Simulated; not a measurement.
Be and Cd on the sites of zinc blende: ordering energies of BeCd3Te4

Theory: DFT PBE, scalar-relativistic, plane waves, PAW. All cells share a 420 eV cutoff and Γ-centred k meshes spaced about 0.3 Å⁻¹ or finer (0.25 for metals, 2π included). No spin polarisation.

These are static total energies at zero pressure. Each row is a relaxed arrangement of Be and Cd on shared sites of the zinc blende type. The column n gives the unlike atoms among the 12 nearest shared sites, averaged over those sites; energies count from the lowest row.

| row | space group | source | atoms | n (of 12) | V (Å³/atom) | gap on mesh (eV) | ΔE (meV/atom) |
| --- | --- | --- | --- | --- | --- | --- | --- |
| 1 | P-4m2 (No. 115) | invented | 8 | 4.00 | 32.49 | 0.94 | 32.2 |
| 2 | Pmm2 (No. 25) | invented | 8 | 5.00 | 32.36 | 0.96 | ? |
| 3 | P-43m (No. 215) | invented | 8 | 6.00 | 32.39 | 1.11 | 13.9 |
| 4 | I-42m (No. 121) | invented | 8 | 6.00 | 32.24 | 1.07 | 0.0 |

The cell of row 2:

Space group Pmm2 (No. 25). a = 4.472 Å, b = 9.005 Å, c = 6.428 Å, α = 90.00°, β = 90.00°, γ = 90.00°
```json
{"atom": "Be", "site": "1d", "symmetry": "mm2", "x": "0.5000", "y": "0.5000", "z": "0.5084"}
{"atom": "Cd", "site": "2g", "symmetry": "m..", "x": "0.0000", "y": "0.2710", "z": "0.0016"}
{"atom": "Cd", "site": "1c", "symmetry": "mm2", "x": "0.5000", "y": "0.0000", "z": "0.4982"}
{"atom": "Te", "site": "2h", "symmetry": "m..", "x": "0.5000", "y": "0.2757", "z": "0.7273"}
{"atom": "Te", "site": "1a", "symmetry": "mm2", "x": "0.0000", "y": "0.0000", "z": "0.2283"}
{"atom": "Te", "site": "1b", "symmetry": "mm2", "x": "0.0000", "y": "0.5000", "z": "0.3073"}
```

Question: Estimate the missing energy, and say where the row ranks.

Answer: 16.2 meV/atom, above row 3 and below row 1. The energy falls with n on the whole, though n alone doesn't fix it. Rows 3 and 4 share n and still differ by 13.9 meV/atom, so farther pairs, strain or a change of electronic state count too. Row 2: Be has 4 Te at 2.46–2.58 Å; Cd on a site of symmetry m has 4 Te at 2.84–2.85 Å; around Cd on a site of symmetry mm2 lie 4 Te at 2.83–2.89 Å; Te on a site of symmetry m has 1 Be at 2.46 Å and 3 Cd at 2.85–2.89 Å; 2 more sites not described.

These runs have no spin–orbit coupling, which can matter for Te. Kohn–Sham gaps at this level usually fall short of measured ones. The missing spin–orbit coupling can work the other way here. The lowest form computed is outside the table: Pmn2_1, 1 meV/atom below the lowest row. Only small cells were tried; in real samples the shared sites are often disordered. Some types were kept out of the candidates beforehand, so the set may lack a known form.

The ordering energy follows how well each arrangement accommodates two very different bond lengths. Be and Cd are both divalent, so octet-rule charge balance favours no particular arrangement, and size mismatch is the probable driving force. In row 2, neighbouring Be atoms share a Te that cannot move close to both. The Be–Te contacts there stretch to 2.58 Å, while Te with a single Be neighbour sits at 2.46 Å. Rows 3 and 4 avoid such Be–Be pairs altogether, which fits their lower energies.

Avoiding these pairs is not sufficient, however: row 2 lies only slightly above row 3, whereas row 4 is well below both. The lower symmetry of row 4 gives Te more freedom to shift and the cell freedom to distort tetragonally, which probably relieves more strain. Since all four arrangements keep a gap, a transition to a metal is an unlikely cause of the difference. The energies rank arrangements at one composition only and do not show whether any of them resists separation into BeTe and CdTe.

Run times: 12 of the runs behind this (PBE cell relaxation; inputs of 8 to 16 atoms) needed 43 s to 5.5 min of wall time each (median 2.4 min), on 1 to 4 threads of Intel Xeon Platinum 8259CL (Skylake/Cascade Lake). Launch command of the longest: `dft run input.yaml --threads 1 --pin off --max-ram 2560MiB --backend cpu --events-out ev --progress --plain --runs-dir out`. The hosts were shared, and the program was a development build.
